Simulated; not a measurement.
Method: DFT PBE, scalar-relativistic, plane waves, PAW. All cells share a 420 eV cutoff and Γ-centred k meshes spaced at most about 0.3 Å⁻¹ (about 0.25 or finer for metals, 2π included). No spin polarisation.

Each guess is relaxed in cell and atoms at zero pressure, on a coarse mesh first where it starts far from rest and then on a converged one. The steps can't lower the symmetry of the start, but it can rise. Energies are static (0 K, no zero-point motion).

Two unrelaxed guesses for MgZnTe₃:

A.

```
Mg Zn Te
1.0
     5.65415    0.00000    0.00000
     0.00000    5.65415    0.00000
     0.00000    0.00000    4.44467
Mg Zn Te
1 1 3
Direct
  0.00000 0.00000 0.00000
  0.50000 0.50000 0.00000
  0.50000 0.00000 0.50000
  0.00000 0.50000 0.50000
  0.50000 0.50000 0.50000
```

B.

```
Mg Zn Te
1.0
     5.29280    0.00000    0.00000
     0.00000    5.29280    0.00000
     0.00000    0.00000    5.29280
Mg Zn Te
1 1 3
Direct
  0.00000 0.00000 0.00000
  0.50000 0.50000 0.50000
  0.50000 0.00000 0.00000
  0.00000 0.50000 0.00000
  0.00000 0.00000 0.50000
```

Question: Which guess leads to the lower structure, and by how much?

Answer: A ends lower, by 61 meV/atom. A: P4/mmm at 28.4 Å³/atom → P4/mmm at 35.6 Å³/atom; B: Pm-3m at 29.7 Å³/atom → Pm-3m (cubic perovskite type) at 33.1 Å³/atom. Counting Te atoms around Mg and Zn (those within 1.25 times the shortest such distance or 1.15 times the sum of covalent radii, 1.27 where that leaves under three; the shortest distance is added where it exceeds 1.18 times the sum of covalent radii), the end of A has Mg 8 from 3.9 Å, Zn 2 and the end of B has Mg 6, Zn 12 from 3.9 Å. The end of A holds Te–Te nets (shortest 2.95 Å); in the end of B the shortest Te–Te distance is 3.88 Å. End of A. Conventional cell: a = 5.897 Å, c = 5.121 Å. Around Mg lie 8 Te at 3.90 Å and 4 Zn at 4.17 Å; Zn has 2 Te at 2.56 Å, 8 Te at 3.90 Å and 4 Mg at 4.17 Å; Te on a site of symmetry mmm is surrounded by 2 Te at 2.95 Å, 4 Mg at 3.90 Å and 4 Zn at 3.90 Å; 1 more site not described. End of B. Conventional cell: a = 5.492 Å. Mg is surrounded by 6 Te at 2.75 Å; Zn has 12 Te at 3.88 Å (long against the sum of covalent radii); around Te lie 2 Mg at 2.75 Å, 4 Zn at 3.88 Å and 8 Te at 3.88 Å.

Ends held by symmetry can be saddle points. Neither end is the lowest form computed: that has space group R32 (No. 155) and lies 0.51 eV/atom below the better end. Even the lowest of the cells shown lies +0.30 eV/atom against the elements. Spin–orbit coupling, which can matter for Te, is left out. Some candidate types were left out of the draw beforehand, so a known form may be missing.
